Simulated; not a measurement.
# AgI (rocksalt type): maximally localised Wannier functions, part 3 of 3

Aim: build maximally localised Wannier functions for AgI (rocksalt type) from several sets of trial orbitals, and check spreads and centres, and how well the models interpolate the bands. The runs, in order: PBE, anion s p, 6×6×6; PBE, anion s p, 4×4×4; PBE, anion p, 6×6×6; PBE, all s p, disentangled, 6×6×6; PBE, metal d and anion p, 6×6×6; PBE, metal d, 6×6×6; r2SCAN, anion s p, 6×6×6; r2SCAN, metal d and anion p, 6×6×6; HSE06, anion s p, 6×6×6 (level, trial orbitals, Wannier mesh).

Plane waves, PAW; no spin-orbit coupling unless a run is so named.

## Step 7: PBE, metal d, 6×6×6

input.yaml reads:

```yaml
crystal:
  lattice:
    - [0.0, 3.0625534907, 3.0625534907]
    - [3.0625534907, 0.0, 3.0625534907]
    - [3.0625534907, 3.0625534907, 0.0]
  atoms:
    - { symbol: Ag, position: [0.0, 0.0, 0.0] }
    - { symbol: I, position: [0.5, 0.5, 0.5] }
kpoints:
  mp_grid: { grid: [6, 6, 6] }
  band_path:
    path:
      - [[0.0, 0.0, 0.0], [0.5, -5.411454912237e-17, 0.5], [0.625, 0.25, 0.625]]
      - [[0.375, 0.375, 0.75], [0.0, 0.0, 0.0], [0.5, 0.5, 0.5], [0.5, 0.25, 0.75], [0.5, -5.411454912237e-17, 0.5]]
    npoints: 10
hamiltonian:
  xc: pbe
scf:
  occupations: { method: fixed }
  n_extra_bands: 6
output:
  forces: false
  stress: false
  eigenvalues: true
  wannier:
    kmesh: [6, 6, 6]
    projections: [{ species: Ag, l: d, shell: 4 }]
    minimise: true
    write_hr: true
    conv_tol: 1.0e-08
    max_iter: 3000
```

Started as:

```console
$ dft run input.yaml --threads 4 --pin off --max-ram 3686MiB --backend cpu --events-out ev --progress --plain --runs-dir out
```

The program printed:

```text
Warning: RAYON_NUM_THREADS=4 ignored (pool sized by the plan → 4); use --threads N
scf.n_extra_bands = 6 over 18 filled bands (N_el = 36.0): the run solves 24 bands
Engine: dft, aarch64-unknown-linux-gnu
Pseudopotentials: kind: paw
Pseudopotential: Ag, paw, valence charge 19, recommended cutoff 420 eV (normal), Ag.paw
Pseudopotential: I, paw, valence charge 17, recommended cutoff 420 eV (normal), I.paw
Functional definition: PBE
  parameter kappa = 0.804
  parameter beta = 0.06672455060314922
  exchange = pbe_x(kappa = kappa, mu = beta*pi^2/3)
  correlation = pbe_c(beta = beta)
Crystal: 2 atoms, lattice volume = 57.449 Å³
Basis set: ecut = 420 eV, 1139 PW (Γ)
Bands: 24, of which v1, the nominal top of the filled ones, is band 18 counted from 1 (17 counted from 0)
Symmetry: 48 space group operations
Space group: Fm-3m (ITA 225), of the structure as read, at distance tolerance 3.9e-5 Å
k-points: 16 of 216
Non-local potential: Ag, projectors of the file, l = 0: 3, l = 1: 2, l = 2: 2, l = 3: 1
Non-local potential: I, projectors of the file, l = 0: 2, l = 1: 2, l = 2: 2, l = 3: 2
PAW form: soft (Blöchl's): semilocal exchange-correlation on the pseudo side does not see the compensation charge
PAW one-centre angular grid: Ag, 590 points (default); XC on 64 Gauss nodes
PAW one-centre angular grid: I, 590 points (default); XC on 64 Gauss nodes
Initial density: superposition of atomic densities (neutral atoms: chi_scale 0, normalization atom), corrected by the library's trained network
Initial wavefunctions: pseudopotential atomic-orbital guess
Functional: x = pbe(κ = 0.804, μ = 0.2195149727645171), c = pbe(β = 0.06672455060314922)
SCF iter   1: F=—  HF=-15103.815238 eV  |F-HF|=—  |Δ(HF+E_count)|=         —  Δρ=7.18e-4  dr2=4.89e-4  ethr=1.77e-3  ⟨swp⟩=4.9  Hψ=1466  notcnv=0  defer=59
preconditioner: auto → none  [insulator: Δε(μ)=0.666 eV  Ē_g=11.140 eV  n_scr=14 (ndim 8)  ℏωp=20.8 eV  f_vac=0.051  ε∞_Penn≈4.5]
SCF iter   2: F=—  HF=-15103.814806 eV  |F-HF|=—  |Δ(HF+E_count)|=   4.33e-4  Δρ=3.25e-4  dr2=5.02e-5  ethr=1.36e-6  ⟨swp⟩=3.1  Hψ=857  notcnv=0  defer=61
SCF iter   3: F=—  HF=-15103.814835 eV  |F-HF|=—  |Δ(HF+E_count)|=   2.91e-5  Δρ=1.86e-4  dr2=1.50e-5  ethr=1.39e-7  ⟨swp⟩=2.0  Hψ=647  notcnv=0  defer=61
SCF iter   4: F=—  HF=-15103.814840 eV  |F-HF|=—  |Δ(HF+E_count)|=   5.40e-6  Δρ=6.70e-5  dr2=1.09e-6  ethr=4.16e-8  ⟨swp⟩=2.1  Hψ=498  notcnv=0  defer=61
iter 5 did not close the SCF: its close was put off for the readings that it lacked (scf_convergence_deferred on its scf_iter line)
SCF iter   5: F=-15103.814847 eV  HF=-15103.814847 eV  |F-HF|=6.94e-8  |Δ(HF+E_count)|=   6.53e-6  Δρ=6.58e-6  dr2=1.60e-8  ethr=3.04e-9  ⟨swp⟩=2.0  Hψ=503  notcnv=0  defer=61
SCF iter   6: F=-15103.814847 eV  HF=-15103.814847 eV  |F-HF|=1.32e-9  |Δ(HF+E_count)|=   8.16e-8  Δρ=1.23e-6  dr2=3.73e-10  ethr=4.45e-11  ⟨swp⟩=7.6  Hψ=2008  notcnv=0
SCF 1 converged in 6 iterations: F = -15103.814847 eV  dr2 = 3.73e-10
NSCF: frozen V_eff on 62 k-points
NSCF: frozen V_eff on 19 k-points
the Wannier pass solved 19 of the 216 points of its mesh, and has the states at the others by symmetry: states obtained by the crystal's operations at points that were solved too leave a residual of 3.68e-13 eV (read by the count's bands and the next), within 4.17e-6 eV
SCF converged after 6 iterations
Free energy (F): -15103.814847 eV
Harris-Foulkes:  -15103.814847 eV  (|F-HF|=1.32e-9)
Internal energy: -15103.814847 eV  (E = F + TS)
E sigma→0 (E₀):  -15103.814847 eV
Fermi energy:    9.178660 eV
--- Per-component energies (eV) ---
  E_band       = -692.617870
  E_kinetic    = 716.720769
  E_local      = -4691.731972  (includes V_loc(G=0)·N_el)
  E_nonlocal   = -7.774247
  E_hartree    = 2241.849576
  E_xc         = -311.329308
  E_vxc        = -361.304599  (∫ρ·V_xc dr)
  E_paw        = -8721.002488  (= ΣΔE_a)
  E_vpaw       = -832.228144  (= ΣTr[D̂ρ^β])
  E_aug_tail   = 0.000377  (compensation charges beyond the density's cutoff)
  E_ewald      = -4330.547553
  E_smearing   = -0.000000  (= −TS)
  E_closure    = 0.000000  (closes the sum)
  Σ components = -15103.814847   (vs F -15103.814847, Δ=0.00e0)
--- Band table (eV; the first three rows and the last of 16) ---
  k-point 0: bands = ["-81.3613", "-44.8821", "-44.8821", "-44.8821", "-35.5577", "-35.5577", "-35.5568", "-35.5568", "-35.5568", "-3.7294", "5.9823", "5.9823", "6.0279", "6.0279", "6.0279", "7.8486", "7.8486", "7.8486", "10.1848", "17.3773", "17.3773", "17.3773", "18.4331", "18.5835"]
  k-point 1: bands = ["-81.3613", "-44.8822", "-44.8821", "-44.8821", "-35.5577", "-35.5577", "-35.5568", "-35.5568", "-35.5568", "-3.5986", "5.6898", "5.6898", "5.7766", "6.0749", "6.0749", "6.8913", "8.2403", "8.2403", "11.4871", "15.8658", "16.6309", "16.6309", "18.1985", "18.1985"]
  k-point 2: bands = ["-81.3613", "-44.8825", "-44.8822", "-44.8822", "-35.5576", "-35.5576", "-35.5567", "-35.5566", "-35.5566", "-3.3088", "4.7182", "5.2729", "5.2729", "6.1807", "6.1807", "6.5608", "8.8787", "8.8787", "12.5875", "15.0422", "15.1517", "15.1517", "18.4909", "19.3679"]
  k-point 15: bands = ["-81.3613", "-44.8825", "-44.8824", "-44.8823", "-35.5578", "-35.5574", "-35.5568", "-35.5564", "-35.5563", "-3.0631", "5.2923", "5.3056", "5.6030", "6.3171", "6.3960", "6.4866", "6.7308", "7.2015", "11.4429", "15.4200", "16.2229", "17.1622", "19.7661", "21.1157"]
Wannier search: line search 1 of at most 3000: gauge-dependent spread (as the search counts it) 0.4055369 Å², largest recent change 1.9e-2 Å² and fall left 4.2e-6 Å² against conv_tol 1.0e-8 Å², 0 stops escaped
```

It took 1.6 s on 4 threads of Arm Neoverse V1, shared host; peak memory 0.41 GiB.

wannier.win, as written (k points left out):

```
! dft wannier90 interface
! projections by site (counted from 0) and shell: 0 4D
! states of the run's bands (counted from 1): combinations of 11-18
! their least projectability: 0.8209
num_bands = 5
num_wann  = 5
num_iter  = 2000
conv_tol = 1e-8
conv_window = 5
guiding_centres = true
write_hr = true

begin unit_cell_cart
Ang
  0.0  3.0625534907  3.0625534907
  3.0625534907  0.0  3.0625534907
  3.0625534907  3.0625534907  0.0
end unit_cell_cart

begin atoms_frac
Ag  0.0  0.0  0.0
I  0.5  0.5  0.5
end atoms_frac

mp_grid = 6 6 6
```

wannier.win names the bands that the functions span: combinations of 11-18 (counted from 1; 18 are filled). Combinations are drawn from entangled bands, so such a model needn't follow any one band.

The head of wannier.spreads.toml:

```toml
omega_i_ang2 = 11.176444416901454
omega_d_ang2 = 0.000000000006632575474003832
omega_od_ang2 = 0.38709873611578904
omega_total_ang2 = 11.563543153023875
least_projectability = 0.8208984426681067
b_vectors_match_mmn = true
n_iter = 52
converged = true
rejected_fitted_steps = 1
```

The functions (centres in Å, on-site energies from the top of the filled bands):

```csv
n,x,y,z,spread (Å²),on-site (eV),nearest atoms,distance (Å)
1,0.000,0.000,0.000,2.346,-3.216,Ag1,0.00
2,0.000,0.000,0.000,2.424,-3.244,Ag1,0.00
3,0.000,0.000,0.000,2.346,-3.216,Ag1,0.00
4,0.000,0.000,0.000,2.424,-3.244,Ag1,0.00
5,0.000,0.000,0.000,2.024,-3.101,Ag1,0.00
```

The largest hoppings ⟨m, 0|H|n, R⟩, one of each Hermitian pair (signs follow the phases of the functions):

```csv
m,n,R,distance (Å),t (eV)
1,3,0 0 0,0.00,0.161
2,4,0 0 0,0.00,0.132
3,4,0 0 0,0.00,0.106
1,2,0 0 0,0.00,-0.106
2,5,0 0 0,0.00,-0.098
4,5,0 0 0,0.00,0.098
4,2,1 -1 -1,6.13,-0.082
2,4,1 -1 -1,6.13,-0.082
```

Interpolated bands at the corners of the path, eV from the top of the filled bands:

```csv
point,e1,e2,e3,e4,e5
Γ,-3.20,-3.20,-3.15,-3.15,-3.15
X,-3.34,-3.08,-2.86,-2.86,-2.69
U,-3.70,-3.16,-2.88,-2.85,-2.66
K,-3.70,-3.16,-2.88,-2.85,-2.66
Γ,-3.20,-3.20,-3.15,-3.15,-3.15
L,-4.01,-4.01,-2.94,-2.94,-2.69
W,-3.60,-3.17,-3.17,-2.85,-2.84
X,-3.34,-3.08,-2.86,-2.86,-2.69
```

Along the path each interpolated band stays within 0.35, 0.43, 0.31, 0.11, 0.49 eV of the nearest computed level, from the lowest band up.

## Step 8: r2SCAN, anion s p, 6×6×6

Edit input.yaml of step 7 so:

```diff
@@ -16,3 +16,3 @@
 hamiltonian:
-  xc: pbe
+  xc: r2scan
 scf:
@@ -26,3 +26,3 @@
     kmesh: [6, 6, 6]
-    projections: [{ species: Ag, l: d, shell: 4 }]
+    projections: [{ species: I, l: s, shell: 5 }, { species: I, l: p, shell: 5 }]
     minimise: true
@@ -31 +31,5 @@
     max_iter: 3000
+  write_density: true
+  write_potential: true
+  elf: true
+  volumetric_format: npy
```

Started as:

```console
$ dft run input.yaml --threads 4 --pin off --max-ram 3686MiB --backend cpu --events-out ev --progress --plain --runs-dir out
```

The program printed, cut to the lines that bear on the results:

```text
Warning: RAYON_NUM_THREADS=4 ignored (pool sized by the plan → 4); use --threads N
scf.n_extra_bands = 6 over 18 filled bands (N_el = 36.0): the run solves 24 bands
[...]
[... 1 set-up line as earlier in the session ...]
Pseudopotential: Ag, paw, valence charge 19, recommended cutoff 500 eV (meta_gga), Ag.paw
Pseudopotential: I, paw, valence charge 17, recommended cutoff 500 eV (meta_gga), I.paw
Functional definition: r2SCAN
[...]
Crystal: 2 atoms, lattice volume = 57.449 Å³
Basis set: ecut = 500 eV, 1459 PW (Γ), exchange–correlation on 128×128×128 points (64 copies of the dense FFT grid, shifted against one another)
[...]
SCF converged after 6 iterations
Free energy (F): -15132.507985 eV
[...]
E sigma→0 (E₀):  -15132.507985 eV
Fermi energy:    8.898200 eV
[...]
--- Band table (eV; the first three rows and the last of 16) ---
[... band rows left out ...]
[...]
Wannier search: line search 1 of at most 3000: gauge-dependent spread (as the search counts it) 2.3482500 Å², largest recent change 8.4e-2 Å² and fall left 2.2e-4 Å² against conv_tol 1.0e-8 Å², 0 stops escaped
WARN: <dir> 76 periodic images of 76 elements of H(R) lie 4.88e-4 to 1.95e-3 Å beyond their element's nearest image, near the 9.77e-4 Å window within which an element is shared among its images; whether they share it moves the interpolated H(k) by 1.5e-2 eV (Frobenius norm, root mean [...]
```

Wall time 3.1 s (4 threads of Arm Neoverse V1, shared host); peak memory 0.53 GiB.

wannier.win names the bands that the functions span: 10, combinations of 11-18 (counted from 1; 18 are filled). Combinations are drawn from entangled bands, so such a model needn't follow any one band.

The head of wannier.spreads.toml:

```toml
omega_i_ang2 = 14.719204379743601
omega_d_ang2 = 0.00557436190172821
omega_od_ang2 = 1.5182498234303365
omega_total_ang2 = 16.243028565075665
least_projectability = 0.7673744789010268
b_vectors_match_mmn = true
n_iter = 62
converged = true
rejected_fitted_steps = 0
```

The functions (centres in Å, on-site energies from the top of the filled bands):

```csv
n,x,y,z,spread (Å²),on-site (eV),nearest atoms,distance (Å)
1,2.751,2.752,2.752,4.034,-4.944,I2,0.54
2,2.961,2.961,3.570,4.070,-4.856,I2,0.53
3,3.570,2.960,2.960,4.070,-4.856,I2,0.53
4,2.961,3.570,2.961,4.070,-4.857,I2,0.53
```

Along the path each interpolated band stays within 0.00, 0.53, 0.48, 0.34 eV of the nearest computed level, from the lowest band up.

## Step 9: r2SCAN, metal d and anion p, 6×6×6

Edit input.yaml of step 8 so:

```diff
@@ -26,3 +26,3 @@
     kmesh: [6, 6, 6]
-    projections: [{ species: I, l: s, shell: 5 }, { species: I, l: p, shell: 5 }]
+    projections: [{ species: Ag, l: d, shell: 4 }, { species: I, l: p, shell: 5 }]
     minimise: true
@@ -31,5 +31 @@
     max_iter: 3000
-  write_density: true
-  write_potential: true
-  elf: true
-  volumetric_format: npy
```

Started as:

```console
$ dft run input.yaml --threads 4 --pin off --max-ram 3686MiB --backend cpu --events-out ev --progress --plain --runs-dir out
```

The program printed, cut to the lines that bear on the results:

```text
Warning: RAYON_NUM_THREADS=4 ignored (pool sized by the plan → 4); use --threads N
scf.n_extra_bands = 6 over 18 filled bands (N_el = 36.0): the run solves 24 bands
[...]
[... 4 set-up lines as earlier in the session ...]
[...]
Crystal: 2 atoms, lattice volume = 57.449 Å³
[...]
SCF converged after 6 iterations
Free energy (F): -15132.507985 eV
[...]
E sigma→0 (E₀):  -15132.507985 eV
Fermi energy:    8.898200 eV
[...]
--- Band table (eV; the first three rows and the last of 16) ---
[... band rows left out ...]
[...]
Wannier search: line search 1 of at most 3000: gauge-dependent spread (as the search counts it) 0.3726148 Å², largest recent change 1.3e-2 Å² and fall left 4.1e-6 Å² against conv_tol 1.0e-8 Å², 0 stops escaped
```

It took 3.4 s on 4 threads of Arm Neoverse V1, shared host; peak memory 0.53 GiB.

wannier.win names the bands that the functions span: 11-18 (counted from 1; 18 are filled).

The head of wannier.spreads.toml:

```toml
omega_i_ang2 = 11.19866450730052
omega_d_ang2 = 0.0000000000000000000012853005597695982
omega_od_ang2 = 0.3243173812856469
omega_total_ang2 = 11.522981888586168
least_projectability = 0.8748761578364649
b_vectors_match_mmn = true
n_iter = 40
converged = true
rejected_fitted_steps = 0
```

The functions (centres in Å, on-site energies from the top of the filled bands):

```csv
n,x,y,z,spread (Å²),on-site (eV),nearest atoms,distance (Å)
1,0.000,0.000,0.000,0.739,-3.046,Ag1,0.00
2,0.000,0.000,0.000,0.806,-2.991,Ag1,0.00
3,0.000,0.000,0.000,0.788,-3.005,Ag1,0.00
4,0.000,0.000,0.000,0.798,-2.997,Ag1,0.00
5,0.000,0.000,0.000,0.802,-2.994,Ag1,0.00
6,3.063,3.063,3.063,2.530,-2.654,I2,0.00
7,3.063,3.063,3.063,2.530,-2.654,I2,0.00
8,3.063,3.063,3.063,2.530,-2.654,I2,0.00
```

Along the path each interpolated band stays within 0.01, 0.01, 0.00, 0.00, 0.00, 0.03, 0.01, 0.03 eV of the nearest computed level, from the lowest band up.

## Step 10: HSE06, anion s p, 6×6×6

input.yaml reads:

```yaml
crystal:
  lattice:
    - [0.0, 3.0625534907, 3.0625534907]
    - [3.0625534907, 0.0, 3.0625534907]
    - [3.0625534907, 3.0625534907, 0.0]
  atoms:
    - { symbol: Ag, position: [0.0, 0.0, 0.0] }
    - { symbol: I, position: [0.5, 0.5, 0.5] }
kpoints:
  mp_grid: { grid: [6, 6, 6] }
  band_path:
    path:
      - [0.0, 0.0, 0.0]
      - [0.5, 0.0, 0.5]
      - [0.625, 0.25, 0.625]
      - [0.375, 0.375, 0.75]
      - [0.5, 0.5, 0.5]
      - [0.5, 0.25, 0.75]
      - [0.0, 0.0, 0.5]
      - [0.0, 0.5, 0.5]
    npoints: 1
hamiltonian:
  xc: hse06
scf:
  occupations: { method: fixed }
  n_extra_bands: 6
output:
  forces: false
  stress: false
  eigenvalues: true
  wannier:
    kmesh: [6, 6, 6]
    projections: [{ species: I, l: s, shell: 5 }, { species: I, l: p, shell: 5 }]
    minimise: true
    write_hr: true
    conv_tol: 1.0e-08
    max_iter: 3000
```

Started as:

```console
$ dft run input.yaml --threads 4 --pin off --max-ram 3686MiB --backend cpu --events-out ev --progress --plain --runs-dir out
```

The program printed, cut to the lines that bear on the results:

```text
Warning: RAYON_NUM_THREADS=4 ignored (pool sized by the plan → 4); use --threads N
scf.n_extra_bands = 6 over 18 filled bands (N_el = 36.0): the run solves 24 bands
[...]
[... 3 set-up lines as earlier in the session ...]
Functional definition: HSE06
[...]
Free energy (F): -15111.983712 eV
Frozen-core exchange: fock
[...]
E sigma→0 (E₀):  -15111.983712 eV
Fermi energy:    8.439161 eV
[...]
--- Band table (eV; the first three rows and the last of 16) ---
[... band rows left out ...]
[...]
Wannier search: line search 1 of at most 3000: gauge-dependent spread (as the search counts it) 2.0499438 Å², largest recent change 8.7e-2 Å² and fall left 2.8e-4 Å² against conv_tol 1.0e-8 Å², 0 stops escaped
```

Wall time 1.9 min (4 threads of Arm Neoverse V1, shared host); peak memory 2 GiB.

wannier.win names the bands that the functions span: 10, combinations of 11-18 (counted from 1; 18 are filled). Combinations are drawn from entangled bands, so such a model needn't follow any one band.

The head of wannier.spreads.toml:

```toml
omega_i_ang2 = 12.802915845410908
omega_d_ang2 = 0.005535003319846328
omega_od_ang2 = 1.1611812913675084
omega_total_ang2 = 13.969632140098263
least_projectability = 0.7824899676489889
b_vectors_match_mmn = true
n_iter = 32
converged = true
rejected_fitted_steps = 0
```

The functions (centres in Å, on-site energies from the top of the filled bands):

```csv
n,x,y,z,spread (Å²),on-site (eV),nearest atoms,distance (Å)
1,2.762,2.762,3.363,3.492,-4.897,I2,0.52
2,3.363,3.363,3.363,3.492,-4.897,I2,0.52
3,3.363,2.762,2.762,3.492,-4.897,I2,0.52
4,2.762,3.363,2.762,3.492,-4.897,I2,0.52
```

## Step 11: Comparison

```csv
run,functions,total spread (Å²),invariant part (Å²),mean spread (Å²),largest miss of a band (eV),time
"PBE, anion s p, 6×6×6",4,16.997,15.362,4.249,0.51,1.5 s
"PBE, anion s p, 4×4×4",4,12.702,11.282,3.175,0.54,1.2 s
"PBE, anion p, 6×6×6",3,16.728,16.209,5.576,0.58,1.4 s
"PBE, all s p, disentangled, 6×6×6",8,30.585,24.795,3.823,3.90,6.5 s
"PBE, metal d and anion p, 6×6×6",8,12.009,11.614,1.501,0.05,1.9 s
"PBE, metal d, 6×6×6",5,11.564,11.176,2.313,0.49,1.6 s
"r2SCAN, anion s p, 6×6×6",4,16.243,14.719,4.061,0.53,3.1 s
"r2SCAN, metal d and anion p, 6×6×6",8,11.523,11.199,1.440,0.03,3.4 s
"HSE06, anion s p, 6×6×6",4,13.970,12.803,3.492,not checked,1.9 min
```

## Step 12: Results

The summary covers parts 1 to 3.

| quantity | value |
| --- | --- |
| total spread, PBE, anion s p, 6×6×6 | 17.00 Å² over 4 functions |
| total spread, PBE, anion s p, 4×4×4 | 12.70 Å² over 4 functions |
| total spread, PBE, anion p, 6×6×6 | 16.73 Å² over 3 functions |
| total spread, PBE, all s p, disentangled, 6×6×6 | 30.58 Å² over 8 functions |
| total spread, PBE, metal d and anion p, 6×6×6 | 12.01 Å² over 8 functions |
| total spread, PBE, metal d, 6×6×6 | 11.56 Å² over 5 functions |
| total spread, r2SCAN, anion s p, 6×6×6 | 16.24 Å² over 4 functions |
| total spread, r2SCAN, metal d and anion p, 6×6×6 | 11.52 Å² over 8 functions |
| total spread, HSE06, anion s p, 6×6×6 | 13.97 Å² over 4 functions |
| centres of the first set | 0.53 Å from the nearest atom |

**Reading.** With PBE, anion s p, 6×6×6 the 4 functions move off the atoms, with a mean spread of 4.25 Å²; 90 % of the total is gauge invariant. The total spread goes from 12.70 Å² on 4×4×4 to 17.00 Å² on 6×6×6: finite differences in k understate it on coarse meshes, while the largest miss of a band goes from 0.54 to 0.51 eV. On one set and mesh the functional gives 17.00 (PBE), 16.24 (r2SCAN), 13.97 (HSE06) Å². The disentangled models miss some band by up to 3.9 eV, which may lie outside their frozen windows.
